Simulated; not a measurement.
# ScTe (NiAs type): equation of state

An exercise on one series of results from a longer session: the logs are not shown, and one member is left open.

Computed with an electronic-structure code (DFT PBE, scalar-relativistic, plane waves, PAW, unless a step's input says otherwise).

1 further run of the same task is left out (it didn't finish).

### The system as given

Symmetry: P6_3/mmc, No. 194, hexagonal system. Conventional cell: a = 4.157 Å, b = 4.157 Å, c = 6.896 Å, α = 90.00°, β = 90.00°, γ = 120.00°. Around Sc (site symmetry -3m) lie 6 Te at 2.95 Å. Te (site symmetry -6m2) is surrounded by 6 Sc at 2.95 Å.

Coordinates:

```
CELL_PARAMETERS angstrom
4.15652 0.00000 0.00000
-2.07826 3.59965 0.00000
0.00000 0.00000 6.89638
ATOMIC_POSITIONS crystal
Sc 0.00000 0.00000 0.00000
Sc 0.00000 0.00000 0.50000
Te 0.33333 0.66667 0.25000
Te 0.66667 0.33333 0.75000
```

This cell comes from an earlier session at PBE: 25.796 Å³/atom at 0.00 GPa, on a 10×10×6 mesh.

Volume factors to run: 0.980, 1.020, 0.960, 1.040, 1.070, 1.100, 0.945.

Set-up of the first run:

The input, input.yaml:

```yaml
crystal:
  lattice:
    - [4.128622908, 1.0e-10, 0.0]
    - [-2.0643114541, 3.5754923209, 0.0]
    - [0.0, 0.0, 6.850093834]
  atoms:
    - { symbol: Sc, position: [0.0, 0.0, 0.0] }
    - { symbol: Sc, position: [0.0, 0.0, 0.5] }
    - { symbol: Te, position: [0.3333333333, 0.6666666667, 0.25] }
    - { symbol: Te, position: [0.6666666667, 0.3333333333, 0.75] }
basis:
  ecutwfc: 420
  ecutrho_ratio: 4
kpoints:
  mp_grid: { grid: [10, 10, 6] }
hamiltonian:
  xc: pbe
scf:
  occupations: { method: gaussian, width: 0.05 }
output:
  forces: true
  stress: true
  eigenvalues: true
relax:
  f_tol: 0.01
  max_steps: 40
  cell: { stress_tol: 0.1, fix: [volume] }
```

Launch:

```bash
$ dft run input.yaml --threads 2 --pin off --max-ram 2662MiB --backend cpu --events-out ev --progress --plain --runs-dir out
```

Steps of the session up to this table: Scaling the volume by 0.980; Scaling the volume by 1.020; Scaling the volume by 0.960; Scaling the volume by 1.040; Volume × 1.070; Scaling the volume by 1.100; Volume × 0.945.

One of the session's tables, all rows but one given; the rest of the session is left out.

It belongs to the step «The fit». 

```
volume (Å³/atom)  energy (meV/atom)  pressure (GPa)
          24.377              16.67            3.93
          24.764               8.63            2.75
          25.280               2.11            1.31
          25.796               0.00            0.00
          26.312                  ?               ?
          26.828               7.38           -2.24
          27.602              21.59           -3.64
          28.376              42.00           -4.81
```

Estimate the missing values for volume (Å³/atom) = 26.312.

Worked estimate for «energy (meV/atom)». A straight line through the neighbours (25.796, 0.00) and (26.828, 7.38) gives 0.00 + (7.38 − 0.00) × (26.312 − 25.796) / (26.828 − 25.796) = 3.69; a parabola fitted to 4 rows on both sides gives 1.96.

**Answer.** energy (meV/atom): 1.89; pressure (GPa): -1.19. In «energy (meV/atom)» the line misses by +1.80 and the parabola by +0.07.

Wall time of the runs with 4 atoms in the input, where recorded: PBE fixed-volume relaxation (7 runs), 14 to 16 s each; PBE single point, 33 s. They ran on 2 threads of Arm Neoverse V2. The times give a sense of scale, and aren't a controlled comparison. The hosts were shared, and the program was a development build.
